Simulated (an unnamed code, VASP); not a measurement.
**One calculation of B9HN10, two programs**

```xyz
20
Lattice="7.5300 0.0000 0.0000 -3.7650 6.5212 0.0000 0.0000 0.0000 13.0000" Properties=species:S:1:pos:R:3 pbc="T T T"
B    -0.0709   -0.0113    0.9846
B    -1.3361    2.1444    0.8981
B    -2.6312    4.2885    1.0294
B     2.4256    0.0318    1.3908
B     1.1783    2.1391    0.9340
B    -0.0439    4.2908    1.0071
B     4.9337   -0.0077    0.9930
B     3.6802    2.1401    0.9557
B     2.4314    4.3203    0.9841
N     1.1610    0.7166    1.0159
N    -0.0775    2.8709    0.8766
N    -1.3355    4.9846    1.2166
N     3.6996    0.7158    1.0497
N     2.4290    2.8783    0.9653
N     1.1733    5.0491    1.0197
N     6.1956    0.7027    0.9177
N     4.9351    2.8684    0.9010
N     3.6841    5.0476    1.0035
N    -1.4193    5.6572    2.6066
H    -0.4903    5.4863    3.0208
```

Alike in both runs: functional PBEsol; k mesh 2 × 2 × 1; occupations fermi-dirac, width 0.05 eV; no spin polarisation.

The unnamed code relaxed the structure, and its values are those at the end. VASP's run is a single point on that final structure, the one shown.

```csv
,VASP,unnamed code
version,VASP 6.6.1,unnamed code
potentials or method,"VASP PAW PBE potentials, release 64 (B, N, H)","scalar-relativistic, plane waves, PAW"
plane-wave cutoff (eV),520,420
valence electrons in the cell,78,78
```

```csv
,VASP,unnamed code,unnamed code less VASP
rms of the force components (eV/Å),0.017,0.006,-0.0105
```

Caveats: the k mesh is coarse (spacing up to 0.48 Å⁻¹), so the values aren't converged; the PAW data sets were made with another functional, which shifts forces and pressure a little (VASP).

Run times:

|  | unnamed code | VASP |
| --- | --- | --- |
| wall time | 104 s | not given |
| run on | 1 thread | 1 core |
| processor | Arm Neoverse V1 | Intel Xeon Platinum 8488C (Sapphire Rapids) |
| launch command | `dft run input.yaml --threads 1 --pin off --max-ram 3072MiB --backend cpu --events-out ev --progress --plain --runs-dir out` | `mpirun -np 1 vasp_std > vasp.out` |

Each time is that of a single run on a shared host, so it is rough. The unnamed code's time covers its whole relaxation, of 14 steps. The unnamed code was a development build.
